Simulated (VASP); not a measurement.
Here is a VASP 6.6.1 calculation.

Contents of INCAR:

```
SYSTEM = F
  PREC = Accurate
  ENCUT = 400
  EDIFF = 1E-6
  ISMEAR = 0
  SIGMA = 0.01
  LREAL = .False.
  LASPH = .True.
  NELM = 100
  ALGO = Fast
  ISIF = 2
  LWAVE = .False.
  LCHARG = .False.
  GGA = PE
  IVDW = 13
  ISYM = 0
```

File KPOINTS:

```
regular mesh
0
Gamma
  1 1 1
  0 0 0
```

Contents of POSCAR:

```
F                                       
1.0
   11.8512268750      0.0000000000      0.0000000000
    0.0000000000     12.3512268750      0.0000000000
    0.0000000000      0.0000000000     12.8512268750
  F             
     2
Selective dynamics
Direct
     0.5128225170999983    0.5587482883000021    0.4912183261999985   F   F   F
     0.4868077895620131    0.4477978054382863    0.5090279726079222   T   T   T
```

Potentials or basis: VASP PAW PBE potentials, release 64 (F).

Command:

```console
$ cat potpaw_PBE.64/F/POTCAR > POTCAR
$ mpirun -np 4 vasp_gam > vasp.out
```

What does it give for the dispersion energy per atom?

-0.003 eV.

What does it give for the gap between the frontier levels?

3.44 eV.

What does it give for the largest force?

0.003 eV/Å.

Forces on the atoms (eV/Å):
```
F    0.003 -0.001  0.001
F   -0.003  0.001 -0.001
```

Time and hardware: the PBE+D4 single point behind this (2 atoms in its input) needed 16 s of wall time on 4 MPI ranks of Intel Xeon 6975P-C (Granite Rapids). The host was shared, so the time is rough.
